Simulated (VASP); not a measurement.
**SnO2 (Cassiterite): zone-centre modes, functional by functional**

How much do the zone-centre frequencies of SnO2 (Cassiterite) depend on the functional? The starting structure is a measured crystal structure from the Crystallography Open Database.

Main program and level: VASP 6.6.1; Kohn-Sham DFT with plane waves and PAW; LDA, PBEsol, PBE, PBEsol + D3(BJ), r2SCAN and r2SCAN + rVV10.

**1. The structure**

Symmetry: P4_2/mnm, No. 136, tetragonal system. The conventional cell has a = 4.738 Å, b = 4.738 Å, c = 3.187 Å, α = 90.00°, β = 90.00°, γ = 90.00°. Nearest to Sn lie 6 O at 2.05 to 2.06 Å. Nearest to O lie 3 Sn at 2.05 to 2.06 Å. Farther neighbours and most contacts between anions are not listed.

As a file:

```cif
data_structure
_symmetry_space_group_name_H-M 'P 1'
_symmetry_Int_Tables_number 1
_cell_length_a 4.7380
_cell_length_b 4.7380
_cell_length_c 3.1865
_cell_angle_alpha 90.000
_cell_angle_beta 90.000
_cell_angle_gamma 90.000
_cell_volume 71.53
loop_
_atom_site_label
_atom_site_type_symbol
_atom_site_fract_x
_atom_site_fract_y
_atom_site_fract_z
_atom_site_occupancy
Sn1 Sn 0.50000 0.50000 0.50000 1
Sn2 Sn 0.00000 0.00000 0.00000 1
O3 O 0.80710 0.19290 0.50000 1
O4 O 0.69290 0.69290 0.00000 1
O5 O 0.19290 0.80710 0.50000 1
O6 O 0.30710 0.30710 0.00000 1
```

**2. Modes with LDA**

LDA, the lowest rung, knows the local density alone. The cell comes from a relaxation at this level, not shown (71.49 Å³).

File INCAR:

```
SYSTEM = SnO2
PREC = Accurate
ENCUT = 520
EDIFF = 1E-08
NELM = 100
ISMEAR = 0
SIGMA = 0.03
LREAL = .FALSE.
ALGO = Normal
GGA = CA
NBANDS = 32
LORBIT = 11
LWAVE = .FALSE.
LCHARG = .FALSE.
KPAR = 8
IBRION = 6
NFREE = 2
POTIM = 0.015
NSW = 1
ISIF = 2
```

File POSCAR:

```
SnO2
1.0
    4.7290715677      0.0000000000      0.0000000000
    0.0000000000      4.7290715677      0.0000000000
    0.0000000000      0.0000000000      3.1967100216
Sn O
2 4
Direct
    0.5000000000      0.5000000000      0.5000000000
    0.0000000000      0.0000000000      0.0000000000
    0.8060430162      0.1939569838      0.5000000000
    0.6939569838      0.6939569838      0.0000000000
    0.1939569838      0.8060430162      0.5000000000
    0.3060430162      0.3060430162      0.0000000000
```

File KPOINTS:

```
Automatic mesh
0
Gamma
6 6 6
0 0 0
```

PAW data sets: Sn_d and O (LDA family, release 64).

On the command line:

```bash
$ mpirun -np 8 vasp_std
```

Output:

```text
[banner, memory and clock lines left out]
running    8 mpi-ranks, on    1 nodes
 distrk:  each k-point on    1 cores,    8 groups
 distr:  one band on    1 cores,    1 groups

 POSCAR found type information on POSCAR SnO
 POSCAR found :  2 types and       6 ions
|                                                                             |
|           W    W    AA    RRRRR   N    N  II  N    N   GGGG   !!!           |
|           W    W   A  A   R    R  NN   N  II  NN   N  G    G  !!!           |
|           W    W  A    A  R    R  N N  N  II  N N  N  G       !!!           |
|           W WW W  AAAAAA  RRRRR   N  N N  II  N  N N  G  GGG   !            |
|           WW  WW  A    A  R   R   N   NN  II  N   NN  G    G                |
|           W    W  A    A  R    R  N    N  II  N    N   GGGG   !!!           |
|                                                                             |
|     For optimal performance we recommend to set                             |
|       NCORE = 2 up to number-of-cores-per-socket                            |
|     NCORE specifies how many cores store one orbital (NPAR=cpu/NCORE).      |
|     This setting can greatly improve the performance of VASP for DFT.       |
|     The default, NCORE=1 might be grossly inefficient on modern             |
|     multi-core architectures or massively parallel machines. Do your        |
|     Unfortunately you need to use the default for GW and RPA                |
|     calculations (for HF NCORE is supported but not extensively tested      |
|     yet).                                                                   |
|                                                                             |

 LDA part: xc-table for (Slater(with rela. corr.)+CA(PZ))
 , standard interpolation
 POSCAR, INCAR and KPOINTS ok, starting setup
 FFT: planning ... GRIDC
 FFT: planning ... GRID_SOFT
 FFT: planning ... GRID
 WAVECAR not read
 entering main loop
       N       E                     dE             d eps       ncg     rms          rms(c)
DAV:   1     0.638303096309E+03    0.63830E+03   -0.26468E+04  2776   0.254E+03
DAV:   2     0.506145412807E+02   -0.58769E+03   -0.56266E+03  2840   0.682E+02
DAV:   3    -0.436497399351E+02   -0.94264E+02   -0.93111E+02  2936   0.223E+02
DAV:   4    -0.483022452021E+02   -0.46525E+01   -0.46328E+01  3096   0.548E+01
DAV:   5    -0.484442260896E+02   -0.14198E+00   -0.14195E+00  3280   0.980E+00    0.158E+01
DAV:   6    -0.423418529154E+02    0.61024E+01   -0.22169E+01  4200   0.701E+01    0.614E+00
DAV:   7    -0.423742774156E+02   -0.32425E-01   -0.20543E+00  2968   0.839E+00    0.324E+00
DAV:   8    -0.422975500069E+02    0.76727E-01   -0.28776E-01  4008   0.511E+00    0.740E-01
DAV:   9    -0.422811139394E+02    0.16436E-01   -0.65265E-02  4080   0.376E+00    0.132E-01
DAV:  10    -0.422812697342E+02   -0.15579E-03   -0.45511E-03  3648   0.585E-01    0.466E-02
DAV:  11    -0.422812755937E+02   -0.58595E-05   -0.22277E-04  4096   0.202E-01    0.218E-02
DAV:  12    -0.422812794380E+02   -0.38443E-05   -0.23322E-05  3328   0.417E-02    0.156E-02
DAV:  13    -0.422812753357E+02    0.41023E-05   -0.15203E-05  4080   0.497E-02    0.172E-03
DAV:  14    -0.422812754474E+02   -0.11171E-06   -0.14356E-06  3104   0.948E-03    0.821E-04
DAV:  15    -0.422812754519E+02   -0.44956E-08   -0.74113E-08  3472   0.216E-03
   1 F= -.42281275E+02 E0= -.42281275E+02  d E =-.656423E-25
[... from here on, the cycles between the ionic steps are left out ...]
   2 F= -.42278536E+02 E0= -.42278536E+02  d E =-.291061E-24
   3 F= -.42278536E+02 E0= -.42278536E+02  d E =-.290896E-24
   4 F= -.42279014E+02 E0= -.42279014E+02  d E =-.504726E-25
   5 F= -.42279014E+02 E0= -.42279014E+02  d E =-.506628E-25
   6 F= -.42279767E+02 E0= -.42279767E+02  d E =-.617667E-29
   7 F= -.42279722E+02 E0= -.42279722E+02  d E =-.329402E-25
   8 F= -.42279799E+02 E0= -.42279799E+02  d E =-.129229E-24
 Finite differences progress:
  Degree of freedom:   4/  4
  Displacement:        1/  2
  Total:               7/  8
 bond charge predicted
       N       E                     dE             d eps       ncg     rms          rms(c)
DAV:   1    -0.422757790405E+02    0.40197E-02   -0.39053E+00  4424   0.107E+01    0.266E-01
DAV:   2    -0.422804074133E+02   -0.46284E-02   -0.58615E-02  5448   0.167E+00    0.144E-01
DAV:   3    -0.422798524256E+02    0.55499E-03   -0.15582E-03  5352   0.330E-01    0.561E-02
DAV:   4    -0.422797962739E+02    0.56152E-04   -0.47719E-04  5776   0.163E-01    0.192E-02
DAV:   5    -0.422797995711E+02   -0.32972E-05   -0.65527E-05  4904   0.578E-02    0.119E-02
DAV:   6    -0.422797990678E+02    0.50335E-06   -0.28233E-06  5968   0.162E-02    0.422E-03
DAV:   7    -0.422797987285E+02    0.33931E-06   -0.99209E-07  5256   0.937E-03    0.561E-04
DAV:   8    -0.422797987533E+02   -0.24821E-07   -0.26397E-07  5336   0.336E-03    0.506E-04
DAV:   9    -0.422797987521E+02    0.11487E-08   -0.75824E-09  3432   0.851E-04
   9 F= -.42279799E+02 E0= -.42279799E+02  d E =-.128976E-24
 Finite differences progress:
  Degree of freedom:   4/  4
  Displacement:        2/  2
  Total:               8/  8
```

It took 87 s on 8 MPI ranks of Intel Xeon Platinum 8259CL at 2.50GHz (Skylake/Cascade Lake), shared host; peak memory 2.9 GiB.

Lines that name or quote the potential files are left out of all logs, and their timing lines are given in words.

(Continued in part 2 of 4.)

[Lines on the potential files, build, host, timing and source positions are cut from VASP's logs without a mark.]

[Logs are printed without paths, hosts, clocks, repeated set-up lines and the standing remarks that a program may print on its own settings, such as how far it seeks lower states.]

[Hosts, paths, dates, database ids (printed as entryN), source tags and the programs' standing remarks are cut or masked in the printed files.]
